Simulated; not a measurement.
All numbers below come from DFT PBE, scalar-relativistic, plane waves, PAW. Settings: cutoff 420 eV, Γ-centred meshes spaced at most about 0.3 Å⁻¹, and about 0.25 Å⁻¹ or finer for metals (2π included), Gaussian smearing. No spin polarisation.

Temperature and zero-point effects are left out.

Two forms of Ca5SiN2 were relaxed alike.

A.

```
Ca Si N
1.0
     2.44631   -7.31732    0.00000
     2.44631    7.31732    0.00000
     0.00000    0.00000    4.87111
Ca Si N
5 1 2
Direct
  0.00000 0.00000 0.00000
  0.33054 0.66946 0.00000
  0.66946 0.33054 0.00000
  0.13827 0.86173 0.50000
  0.86173 0.13827 0.50000
  0.50000 0.50000 0.50000
  0.83502 0.16498 0.00000
  0.16498 0.83502 0.00000
```

B.

```
Ca Si N
1.0
    -2.38795    2.38795    7.77727
     2.38795   -2.38795    7.77727
     2.38795    2.38795   -7.77727
Ca Si N
5 1 2
Direct
  0.50000 0.50000 0.00000
  0.14200 0.64200 0.50000
  0.64200 0.14200 0.50000
  0.85800 0.35800 0.50000
  0.35800 0.85800 0.50000
  0.00000 0.00000 0.00000
  0.34319 0.34319 0.00000
  0.65681 0.65681 0.00000
```

Question: Which would you expect to be lower, and how large is the difference?

Answer: A is lower, by 142 meV/atom. A has space group Cmmm (No. 65), 21.8 Å³/atom and no gap on its mesh; B has space group I4/mmm (No. 139), 22.2 Å³/atom and a gap of 0.43 eV. Counting Ca or Si atoms around N (for each partner element, those within 1.25 times its shortest distance or 1.15 times the sum of covalent radii, where it is the nearest in units of that sum or under 1.3), A has N 6 and B has N 5. In A, Ca on a site of symmetry mmm has 2 N at 2.41 Å, 4 Ca at 3.17 Å and 4 Si at 3.45 Å; Si is surrounded by 4 Ca at 3.17 Å and 8 Ca at 3.45–3.48 Å; N is surrounded by 6 Ca at 2.41–2.47 Å; 2 more sites not described. In B, Ca on a site of symmetry 4/mmm has 2 N at 2.44 Å, 8 Ca at 3.25 Å and 4 Si at 3.38 Å; around Si lie 12 Ca at 3.25–3.38 Å; N is surrounded by 5 Ca at 2.40–2.44 Å; 1 more site not described. Both come from invented guesses.

Kohn–Sham gaps at this level usually fall short of measured ones. A magnetic state wasn't ruled out in cells without spin, among them Cmmm. Cells relaxed within their symmetry can be saddle points.
